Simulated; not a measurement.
The calculation used an electronic-structure code, DFT PBE, scalar-relativistic, plane waves, PAW. Settings: cutoff 420 eV, Γ-centred meshes spaced at most about 0.3 Å⁻¹, and about 0.25 Å⁻¹ or finer for metals (2π included), Gaussian smearing. No spin polarisation.

All energies are static (0 K, no zero-point motion).

**Question.** Which of these relaxed structures of Al2In3 is the lowest in energy?
A.

Space group P4_2/mnm (No. 136). a = 7.844 Å, b = 7.844 Å, c = 7.672 Å, α = 90.00°, β = 90.00°, γ = 90.00°
| atom | site | symmetry | x | y | z |
| --- | --- | --- | --- | --- | --- |
| Al | 8j | ..m | 0.6238 | 0.6238 | 0.6906 |
| In | 4d | -4.. | 0.0000 | 0.5000 | 0.2500 |
| In | 4f | m.2m | 0.2123 | 0.2123 | 0.0000 |
| In | 4g | m.2m | 0.1442 | 0.1442 | 0.5000 |

B.

Space group P4/mbm (No. 127). a = 7.720 Å, b = 7.720 Å, c = 3.992 Å, α = 90.00°, β = 90.00°, γ = 90.00°
```csv
atom,site,symmetry,x,y,z
Al,4g,m.2m,0.1234,0.6234,0.0000
In,2a,4/m..,0.5000,0.5000,0.0000
In,4h,m.2m,0.6782,0.1782,0.5000
```

C.

Space group P4mm (No. 99). a = 3.932 Å, b = 3.932 Å, c = 8.909 Å, α = 90.00°, β = 90.00°, γ = 90.00°
| atom | site | symmetry | x | y | z |
| --- | --- | --- | --- | --- | --- |
| Al | 2c | 2mm. | 0.5000 | 0.0000 | 0.5965 |
| In | 1b | 4mm | 0.5000 | 0.5000 | 0.1777 |
| In | 1b | 4mm | 0.5000 | 0.5000 | 0.8425 |
| In | 1a | 4mm | 0.0000 | 0.0000 | 0.3447 |

**Answer.** A. The next of these, B, lies 15 meV/atom higher. Counting all near atoms (those within 1.25 times the shortest distance at each site; a plus sign parts nearer from farther groups; a slash parts the counts of unlike sites): A has Al 10, In 12/7+6/14; B has Al 9, In 6+4/4+8; C has Al 8, In 5/8. Origin: A, invented, then shaken at random and relaxed again; B and C, invented. Even the lowest of the cells shown lies +0.13 eV/atom against the elements.

For metals, differences of a few meV/atom aren't resolved. Cells relaxed within their symmetry can be saddle points. Some candidate types were left out of the draw beforehand, so a known form may be missing.
